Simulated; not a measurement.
Below is a relaxed structure of Y₅F. The cell was found from a proposed guess, not taken from experiment.

These are results of an electronic-structure code, DFT PBE, scalar-relativistic, plane waves, PAW, not measurements. Cutoff 420 eV, Γ-centred mesh, Gaussian smearing, no spin polarisation.

```yaml
crystal:
  lattice:
    - [3.66069, 0.00000, 0.00000]
    - [-1.83035, 3.17025, 0.00000]
    - [0.00000, 0.00000, 29.44987]
  atoms:
    - { symbol: Y, position: [0.66667, 0.33333, 0.74262] }
    - { symbol: Y, position: [0.00000, 0.00000, 0.64635] }
    - { symbol: Y, position: [0.00000, 0.00000, 0.83937] }
    - { symbol: Y, position: [0.33333, 0.66667, 0.45078] }
    - { symbol: Y, position: [0.66667, 0.33333, 0.54922] }
    - { symbol: Y, position: [0.66667, 0.33333, 0.93674] }
    - { symbol: Y, position: [0.33333, 0.66667, 0.06326] }
    - { symbol: Y, position: [0.00000, 0.00000, 0.16063] }
    - { symbol: Y, position: [0.33333, 0.66667, 0.25738] }
    - { symbol: Y, position: [0.00000, 0.00000, 0.35365] }
    - { symbol: F, position: [0.66667, 0.33333, 0.02466] }
    - { symbol: F, position: [0.33333, 0.66667, 0.97534] }
```

The zero of energy is the elements' standard structures at the same level (F₂ as a molecule); no fitted shifts are applied.

Question: Find its symmetry and describe it.

Answer: P-3m1 (No. 164). Conventional cell: a = 3.661 Å, c = 29.450 Å. Y on its first site has 12 Y at 3.54–3.66 Å; Y on its second site is surrounded by 12 Y at 3.54–3.66 Å; around Y on its third site lie 12 Y at 3.55–3.66 Å; F is surrounded by 3 Y at 2.40 Å, 3 F at 2.56 Å and 1 Y at 2.59 Å; 2 more sites not described.

Question: How far does it lie from the elements in energy?

Answer: −0.82 eV/atom. It lies below the elements, which doesn't yet make it stable against other compounds or structures.

Question: Is it a metal?

Answer: Yes, bands cross the Fermi level on the 12×12×1 mesh.

The last run used a 12×12×1 mesh (in the run's order of axes) for its 12-atom cell and Gaussian smearing of 0.10 eV. The cell is a metal run without spin, though a test with spin on the coarse mesh kept 1.7 μB a cell, so a magnetic state probably lies lower. A later test with randomly moved atoms came back to the same energy, though modes that don't fit the test's cell weren't probed.

Wall-clock times with 12 atoms in the input, where recorded: PBE single point (2 runs), 28 s each; PBE cell relaxation (2 runs), 18 to 41 s each. They ran on one thread of AMD EPYC 9R45 (Zen 5). Launch command: `dft run input.yaml --threads 1 --pin off --max-ram 2560MiB --backend cpu --events-out ev --progress --plain --runs-dir out`. Each time covers all that its run computed. The hosts were shared, so the times are rough. The program was a development build.
